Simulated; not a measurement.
Sc₂SbP₃ polymorphs, one row open

Method: DFT PBE, scalar-relativistic, plane waves, PAW. All cells share a 420 eV cutoff and Γ-centred k meshes spaced at most about 0.3 Å⁻¹ (about 0.25 or finer for metals, 2π included). Cells run with spin keep no moment; the others have no spin polarisation.

All energies are static (0 K, no zero-point motion). Rows are sorted by volume; energies count from the lowest form computed. Coordination counts P atoms around Sb and Sc (those within 1.25 times the shortest such distance or 1.15 times the sum of covalent radii; a plus sign parts nearer from farther groups; the shortest distance is added where it is long for a bond).

| row | form | source | atoms | coordination | V (Å³/atom) | gap on mesh (eV) | ΔE (meV/atom) |
| --- | --- | --- | --- | --- | --- | --- | --- |
| 1 | P-4m2 | invented | 6 | Sc 5+2, Sb 4 | 19.4 | 0 | 0 |
| 2 | P6/mmm | invented | 6 | Sc 6, Sb 12 from 3.5 Å | 19.5 | 0 | 64 |
| 3 | P-6m2 | invented | 6 | Sc 6+3, Sb 3 | 19.7 | 0 | 384 |
| 4 | P6/mmm | invented | 6 | Sc 5, Sb 8 | 19.8 | 0 | 502 |
| 5 | R-3m | invented | 6 | Sc 6, Sb 6 from 3.6 Å | 20.5 | 0 | ? |
| 6 | P6/mmm | invented | 6 | Sc 6, Sb 6 from 3.1 Å | 21.2 | 0 | 28 |

The cell of row 5:

```
CELL_PARAMETERS angstrom
2.30052 1.32821 6.69524
-2.30052 1.32821 6.69524
0.00000 -2.65641 6.69524
ATOMIC_POSITIONS crystal
Sc 0.41257 0.41257 0.41257
Sc 0.58744 0.58744 0.58744
Sb 0.00000 0.00000 0.00000
P 0.00000 0.50000 0.00000
P 0.00000 0.00000 0.50000
P 0.50000 0.00000 0.00000
```

Problem. How far above the lowest form does the open row lie?

Solution. 0.31 eV/atom, which puts it above row 2 and below row 3. The shortest distance is 2.30 Å (P–P) in row 5 and 2.66 Å (Sc–P) in the lowest form (row 1). Row 5 holds P–P nets (shortest 2.30 Å); in the lowest form (row 1) the shortest P–P distance is 3.43 Å.

An observed structure of this formula, if there is one, may be missing.

Spin–orbit coupling, which can matter for Sb, is left out. Cells relaxed within their symmetry can be saddle points. Some types were kept out of the candidates beforehand, so the set may lack a known form.
